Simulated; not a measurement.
# AlB2-type YbSi2

Computed with an electronic-structure code (plane waves, PAW, 420 eV cutoff): PBE, scalar-relativistic, no spin polarisation, Γ-centred 10×10×8 mesh, 0.05 eV Gaussian smearing; PAW files: the program's generated set soft_2.

Space group P6/mmm (No. 191). a = 4.045 Å, b = 4.045 Å, c = 3.936 Å, α = 90.00°, β = 90.00°, γ = 120.00°
| atom | site | symmetry | x | y | z |
| --- | --- | --- | --- | --- | --- |
| Yb | 1a | 6/mmm | 0.0000 | 0.0000 | 0.0000 |
| Si | 2d | -6m2 | 0.3333 | 0.6667 | 0.5000 |

The compound is reported in the structure type of the start.

The cell above was scaled in volume, and shape and atoms were relaxed at each volume within its symmetry. Energies are counted from the cell above.

Cell and atoms are those of this level's equilibrium.

```
V (Å³/atom)  ΔE (meV/atom)  P from the stress (GPa)
     17.570          13.29                     4.28
     17.849           6.84                     3.03
     18.221           1.62                     1.45
     18.593           0.00                     0.00
     18.964           1.50                    -1.24
     19.336           5.67                    -2.33
     19.894          16.45                    -3.76
     20.452          31.57                    -4.93
```

Do the energies and the pressures agree? Compare −ΔE/ΔV between neighbouring points (1 meV/Å³ = 0.1602 GPa) with the mean of their pressures.

| interval (Å³/atom) | −ΔE/ΔV (GPa) | mean P (GPa) |
| --- | --- | --- |
| 17.57 to 17.85 | 3.7 | 3.7 |
| 17.85 to 18.22 | 2.3 | 2.2 |
| 18.22 to 18.59 | 0.7 | 0.7 |
| 18.59 to 18.96 | -0.6 | -0.6 |
| 18.96 to 19.34 | -1.8 | -1.8 |
| 19.34 to 19.89 | -3.1 | -3.0 |
| 19.89 to 20.45 | -4.3 | -4.3 |
They differ by 0.06 GPa at most.

What do the two routes give for V0, B0 and B0′?

A third-order Birch–Murnaghan fit of the energies: V0 = 18.59 Å³/atom, B0 = 67 GPa, B0′ = 5.5. A polynomial of P in ln V, with B = −dP/d ln V at P = 0: V0 = 18.60 Å³/atom, B0 = 66 GPa, B0′ = 4.7. B0′ isn't converged to its last digit.

B0·V0 = 66.9 GPa × 18.59 Å³ = 7.77 eV/atom sets the scale: near the minimum ΔE ≈ ½ B0 V0 x², with x = V/V0 − 1, and a pressure of 0.7 GPa squeezes the volume by about 1 %. At the ends of the curve: x = −5.5 % predicts 11.8 meV/atom and the run gives 13.3; x = +10.0 % predicts 38.8 meV/atom and the run gives 31.6. The lopsidedness is anharmonic: atoms resist being pushed together more than being pulled apart.

Without a U the 4f levels of Yb lie too near the Fermi level, so their share of the states there, and what hangs on it, is overstated. No spin–orbit coupling, a notable omission for heavy elements. Spin polarisation wasn't allowed in this run, so with an open shell this may not be the ground state. The run is a metal.

Wall times with 3 atoms in the input, where recorded: PBE fixed-volume relaxation (7 runs), 7 to 11 s each; PBE single point, 16 s. They ran on 2 threads of Arm Neoverse V2. Launch command: `dft run input.yaml --threads 2 --pin off --max-ram 2662MiB --backend cpu --events-out ev --progress --plain --runs-dir out`. This isn't a like-for-like benchmark. The hosts were shared with other jobs. The program was a development build.
